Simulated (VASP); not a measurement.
The system is AlP.

```
Al P
1.0
     4.08615    0.00000    0.00000
    -2.04308    3.53871    0.00000
     0.00000    0.00000    5.50197
Al P
2 2
Cartesian
  0.0000 2.3591 1.3755
  2.0431 1.1796 4.1265
  2.0431 1.1796 1.3755
  0.0000 2.3591 4.1265
```

The cell was built by a generator and needn't be a form met in nature.

- Program: VASP 6.6.1
- Task: relaxation of cell and atoms
- Functional: LDA
- Potentials or basis: VASP PAW LDA potentials, release 64 (Al, P)
- Cutoff: 600 eV
- k mesh: 6 × 6 × 4
- Occupations: fermi-dirac, width 0.02 eV
- Spin: no spin polarisation

At the start: pressure -3.4 GPa; volume 19.89 Å³/atom.

Task: How do energy, volume and symmetry change on relaxing?

Result: Over 5 steps the energy falls by 8.6 meV/atom and the volume is 19.08 Å³/atom (-4.1 %); space group P6_3/mmc (No. 194, to 0.05 Å).

The path:
```tsv
step	energy change (eV)	largest force (eV/Å)	pressure (GPa)	volume (Å³)
1	0.0000	0.0000	-3.37	79.56
2	-0.0210	0.0000	2.18	74.84
3	-0.0331	0.0000	-0.06	76.56
4	-0.0342	0.0000	-0.03	76.42
5	-0.0345	0.0000	0.00	76.31
```

Final structure:
```
CELL_PARAMETERS angstrom
4.03761 0.00000 0.00000
-2.01880 3.49667 0.00000
0.00000 0.00000 5.40539
ATOMIC_POSITIONS crystal
Al 0.33333 0.66667 0.25000
Al 0.66667 0.33333 0.75000
P 0.66667 0.33333 0.25000
P 0.33333 0.66667 0.75000
```

Timing: the LDA cell relaxation behind this (4 atoms in its input) took 83 s of wall time on one MPI rank of Intel Xeon Platinum 8488C (Sapphire Rapids). The command was `mpirun -np 1 vasp_std > vasp.out`. The host was shared, so the time is rough.
